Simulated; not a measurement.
## CuSb2 in the CdI2-type structure

Method: PBE, scalar-relativistic; no spin polarisation; PAW, 420 eV, 10×10×8 k-mesh, Gaussian smearing of 0.05 eV. The datasets are the program's generated set soft_2.

```xyz
3
Lattice="4.0320 0.0000 0.0000 -2.0160 3.4918 0.0000 0.0000 0.0000 4.9606" Properties=species:S:1:pos:R:3 pbc="T T T"
Cu    0.0000    0.0000    0.0000
Sb    0.0000    2.3279    1.2841
Sb    2.0160    1.1639    3.6765
```

The structure was built from a prototype; whether the compound forms in it isn't claimed.

The geometry was relaxed with PBE and stays fixed; the gap of the first row includes a band path, the others are on their meshes. A negative pressure means that the level wants a smaller cell.

```csv
level,k-mesh,gap (eV),P (GPa),rough cost (core-min)
PBE,10×10×8,metal,0.0,–
PBEsol,10×10×8,metal,-3.7,0.21
LDA,10×10×8,metal,-5.6,0.18
r²SCAN,"10×10×8, 500 eV",metal,-1.8,0.6
```

Question: Give the gap and the pressure for PBE with spin–orbit coupling (10×10×8).

Answer: Gap zero (metallic), pressure 0.1 GPa; cost roughly 110 core-seconds.

**Reading the ladder.**

The pressures rise from LDA over PBEsol to PBE. The gradient terms favour an uneven density and so weaken the binding; PBEsol's are smaller than PBE's, and LDA has none.

The cell is a metal with an odd number of electrons, and spin polarisation wasn't tried.

Pressures are a third of the stress tensor's trace; costs are rough, on shared cores (Arm Neoverse V2).
